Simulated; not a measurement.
# O started on a N site in β-Si3N4, 42 atoms, charge +1 (first site at 0.700, 0.670, 0.417 in fractions of the cell)

All numbers come from an electronic-structure code (PAW, plane waves, no spin–orbit coupling) at the single k point (¼, ¼, ¼) without its symmetry partners. The atoms were relaxed with PBEsol in a fixed cell; other functionals are single points on those atoms unless said otherwise. The valence top and gap of the host come from its small cell on a dense mesh, with the band extrema sought between the mesh points, lined up by the mean potential, PBEsol gap 4.19 eV, HSE06 gap 5.76 eV. The charge correction uses an assumed dielectric constant of 8.

Relaxed structure:

```
Si N O
1.0
     7.62472    0.00000    0.00000
    -3.81236    6.60320    0.00000
     0.00000    0.00000    8.73130
Si N O
18 23 1
Direct
  0.17227 0.76749 0.08248
  0.17361 0.76602 0.41646
  0.17225 0.76750 0.75044
  0.23279 0.40592 0.08302
  0.23093 0.40224 0.41649
  0.23279 0.40597 0.74995
  0.59055 0.82587 0.08242
  0.58691 0.83248 0.41644
  0.59051 0.82584 0.75044
  0.82881 0.23369 0.24975
  0.82886 0.23372 0.58315
  0.82704 0.23314 0.91646
  0.76833 0.58986 0.24409
  0.76828 0.58979 0.58874
  0.76539 0.59263 0.91640
  0.40550 0.17245 0.24963
  0.40549 0.17243 0.58330
  0.40677 0.17392 0.91647
  0.33083 0.66588 0.08427
  0.33290 0.66326 0.41646
  0.33079 0.66591 0.74850
  0.66696 0.33352 0.25214
  0.66695 0.33343 0.58072
  0.66724 0.33374 0.91643
  0.33199 0.02953 0.08333
  0.33353 0.02805 0.41649
  0.33197 0.02956 0.74963
  0.97101 0.30022 0.08341
  0.97131 0.30068 0.41648
  0.97103 0.30024 0.74958
  0.69613 0.66899 0.08407
  0.69579 0.66868 0.74874
  0.67230 0.96905 0.25054
  0.67243 0.96905 0.58230
  0.66870 0.96996 0.91642
  0.02722 0.70224 0.25113
  0.02720 0.70228 0.58173
  0.02697 0.70103 0.91641
  0.30339 0.33121 0.25022
  0.30336 0.33119 0.58272
  0.30167 0.33056 0.91646
  0.69917 0.66933 0.41640
```

Chemical potentials μ are those of reference phases of the elements at zero temperature by the same functional (the usual solids, diamond for C, grey Sn, and the molecules H2, N2, O2, F2, Cl2, Br2 and S8).

```csv
functional,E(defect) − E(host) − Σ nμ + q·E_VBM (eV),monopole (eV),alignment (eV),formation energy at E_F = VBM (eV),moment (μB),"wall time, shared host"
PBEsol,-2.83,0.33,0.00,-2.50,0 (no spin),26 s on NVIDIA H100 (relaxation)
HSE06,-3.68,0.33,0.01,-3.34,0 (no spin),30 s on NVIDIA H100
```

HSE06 one-electron levels near the gap (the ten most localised at most), from the host's valence top, not corrected for the charge's images:

```
level (eV)  spin  filling  atoms sharing it  element of the atom with most weight
      5.76  both     0.00              16.3                                spread
```

All elements are taken at their own reference at once; growth conditions shift these energies, within the limits that competing phases set.

One k point and a cell of this size can leave errors of several tenths of an eV in such numbers.

Oxygen remains on the nitrogen site, in a nearly planar arrangement of three silicon neighbours. The Si–O contacts are longer than the host's Si–N bonds and well beyond an ordinary Si–O bond. This fits oxygen's preference for two strong bonds to silicon: a third requires lone-pair donation, as in an oxonium centre, and weakens all three.

Oxygen brings one more valence electron than nitrogen, and the positive charge removes it, restoring the host's electron count. Accordingly, no localised level is listed deep inside the gap. The only listed state, at 5.76 eV, is spread out and coincides with the conduction edge, so it probably belongs to the band but does not establish a shallow donor.

The formation energies, -2.50 eV in PBEsol and -3.34 eV in HSE06, favour incorporation when the Fermi level is at the valence top, but this advantage shrinks as it rises. The lower HSE06 value probably reflects a deeper valence edge. Without the neutral state, neither the donor transition level nor n-type doping can be inferred.
